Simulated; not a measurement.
Input and command of a calculation (plane waves; scalar-relativistic PAW potentials unless the input names others):

```yaml
crystal:
  lattice:
    - [3.1087886336, 0.0, 0.0]
    - [-1.5543943168, 2.6922899317, 0.0]
    - [0.0, 0.0, 32.0]
  atoms:
    - { symbol: Hf, position: [0.0, 0.0, 0.5] }
    - { symbol: O, position: [0.3333333333, 0.6666666667, 0.5364265751] }
    - { symbol: O, position: [0.3333333333, 0.6666666667, 0.4635734249] }
  periodic: [true, true, false]
basis:
  ecutwfc: 420
kpoints:
  mp_grid: { grid: [0, 12, 1] }
hamiltonian:
  xc: pbe
  dispersion: d3bj
scf:
  occupations: { method: gaussian, width: 0.02 }
  max_iter: 50
output:
  forces: true
  eigenvalues: true
  stress: true
efield:
  axis: 3
  amplitude: 0.1
```

```bash
dft run input.yaml --threads 1 --pin off --max-ram 2560MiB --backend cpu --events-out ev --progress --plain --runs-dir out
```

**Question.** What will the program do with this input?

**Answer.** The program refuses it, because of a mesh with a zero (kpoints.mp_grid.grid: [12, 12, 1] → [0, 12, 1]). With the sound run's settings it is accepted.

Abridged log:
```
Error: invalid value for `kpoints.mp_grid.grid`: each dimension must be in 1..=255
```